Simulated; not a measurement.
AlIn3N4 as one 8-atom ordering (I-42m) on the zincblende lattice, relaxed with r2SCAN. The symmetry is I-42m (No. 121, tetragonal); conventional cell a = 4.844 Å, c = 9.614 Å, 14.10 Å³ an atom. Al has 4 N at 1.90 Å; N has 1 Al at 1.90 Å and 3 In at 2.16–2.18 Å; In has 4 N at 2.16 Å; In has 4 N at 2.18 Å.

```cif
data_structure
_symmetry_space_group_name_H-M 'I-42m'
_symmetry_Int_Tables_number 121
_cell_length_a 4.8441
_cell_length_b 4.8441
_cell_length_c 9.6142
_cell_angle_alpha 90.000
_cell_angle_beta 90.000
_cell_angle_gamma 90.000
_cell_volume 225.60
loop_
_atom_site_label
_atom_site_type_symbol
_atom_site_symmetry_multiplicity
_atom_site_Wyckoff_symbol
_atom_site_fract_x
_atom_site_fract_y
_atom_site_fract_z
_atom_site_occupancy
Al1 Al 2 a 0.00000 0.00000 0.00000 1
N1 N 8 i 0.22636 0.22636 0.11478 1
In1 In 4 d 0.00000 0.50000 0.25000 1
In2 In 2 b 0.50000 0.50000 0.00000 1
```

The questions ask for values computed with a plane-wave code on this geometry. The cell comes from a prototype generator: it can be a known phase or a hypothetical one. No magnetic order is allowed.

Given (8×8×8 mesh): The r2SCAN gap is direct at Γ: 0.80 eV.

**Question.** How does the gap change from r2SCAN to PBE+SOC (8×8×8)?

**Answer.** With PBE+SOC the gap is 0.48 eV and direct, at Γ. Spin-orbit coupling itself accounts for 0.00 eV. The gap differs by -0.32 eV from r2SCAN's.

**Question.** What does HSE06 give for the gap (4×4×4 mesh)?

**Answer.** With HSE06 the gap is 1.48 eV and direct, at Γ. The gap differs by +0.68 eV from r2SCAN's.

**Question.** How does the gap change from r2SCAN to PBE0 (4×4×4)?

**Answer.** With PBE0 the gap is 2.12 eV and direct, at Γ. The gap differs by +1.32 eV from r2SCAN's.

**Question.** What are ε∞ and the Born charges with r2SCAN?

**Answer.** The clamped-ion dielectric constant comes out as 6.90 along x and y, 6.74 along z. Born charges, averaged over directions: Al +2.48, N -2.80, In +2.89 to +2.93 e. The program notes that the ground state's band table doesn't vouch for all the bands that the response reads.

Only the levels marked +SOC include spin-orbit coupling.

The meshes of the hybrids are coarse, so their gaps aren't converged to the digits shown.

Timing: 8 timed runs behind this (inputs of 8 atoms) needed 17 s to 2 min of wall time each (median 46 s), on 2 threads of AMD EPYC 7R13 (Zen 3), plus one NVIDIA H100 GPU for 4 of the runs. For example: PBE band structure, 19 s on 2 threads; r2SCAN single point, 25 s on 2 threads; r2SCAN relaxation, 41 s on 2 threads; PBE0 single point, 51 s on one NVIDIA H100 GPU, with 2 threads; HSE06 single point, 55 s on one NVIDIA H100 GPU, with 2 threads; PBE relaxation, 75 s on 2 threads. This isn't a like-for-like benchmark. The hosts were shared with other jobs. The program was a development build.
